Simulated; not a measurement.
Method: DFT PBE, scalar-relativistic, plane waves, PAW. All cells share a 420 eV cutoff and Γ-centred k meshes spaced about 0.3 Å⁻¹ or finer (0.25 for metals, 2π included). No spin polarisation in the final relaxations.

These are static total energies at zero pressure. All come from trial cells, and lower structures may exist.

Question: Order these relaxed structures of MgBeS₃ by energy, lowest first, with the energy over the lowest of them.
A.

```cif
data_structure
_symmetry_space_group_name_H-M 'P3m1'
_symmetry_Int_Tables_number 156
_cell_length_a 3.7459
_cell_length_b 3.7459
_cell_length_c 7.4588
_cell_angle_alpha 90.000
_cell_angle_beta 90.000
_cell_angle_gamma 120.000
_cell_volume 90.64
loop_
_atom_site_label
_atom_site_type_symbol
_atom_site_symmetry_multiplicity
_atom_site_Wyckoff_symbol
_atom_site_fract_x
_atom_site_fract_y
_atom_site_fract_z
_atom_site_occupancy
Mg1 Mg 1 a 0.00000 0.00000 0.20897 1
Be1 Be 1 c 0.66667 0.33333 0.64499 1
S1 S 1 c 0.66667 0.33333 0.37918 1
S2 S 1 b 0.33333 0.66667 0.02011 1
S3 S 1 b 0.33333 0.66667 0.73675 1
```

B.

```cif
data_structure
_symmetry_space_group_name_H-M 'P-3m1'
_symmetry_Int_Tables_number 164
_cell_length_a 3.7608
_cell_length_b 3.7608
_cell_length_c 14.9252
_cell_angle_alpha 90.000
_cell_angle_beta 90.000
_cell_angle_gamma 120.000
_cell_volume 182.81
loop_
_atom_site_label
_atom_site_type_symbol
_atom_site_symmetry_multiplicity
_atom_site_Wyckoff_symbol
_atom_site_fract_x
_atom_site_fract_y
_atom_site_fract_z
_atom_site_occupancy
Mg1 Mg 2 d 0.33333 0.66667 0.84370 1
Be1 Be 2 d 0.33333 0.66667 0.37844 1
S1 S 2 c 0.00000 0.00000 0.06977 1
S2 S 2 d 0.33333 0.66667 0.24884 1
S3 S 2 c 0.00000 0.00000 0.42592 1
```

Answer: A (0 meV/atom), B (39 meV/atom). Forms: A P3m1; B P-3m1. Counting S atoms around Be and Mg (those within 1.25 times the shortest such distance or 1.15 times the sum of covalent radii, 1.27 where that leaves under three; a plus sign parts nearer from farther groups): A has Mg 6, Be 1+3; B has Mg 6, Be 1+3. A and B both hold S–S pairs.

With atoms moved at random, P3m1 and P-3m1 came back. Some types were kept out of the candidates beforehand, so the set may lack a known form.

Timing: 4 of the runs behind this (PBE cell relaxation; inputs of 5 to 10 atoms) took 12 s to 2.2 min of wall time each, on one thread of Intel Xeon Platinum 8488C (Sapphire Rapids). Launch command: `dft run input.yaml --threads 1 --pin off --max-ram 2560MiB --backend cpu --events-out ev --progress --plain --runs-dir out`. The hosts were shared, so the times are rough. The program was a development build.
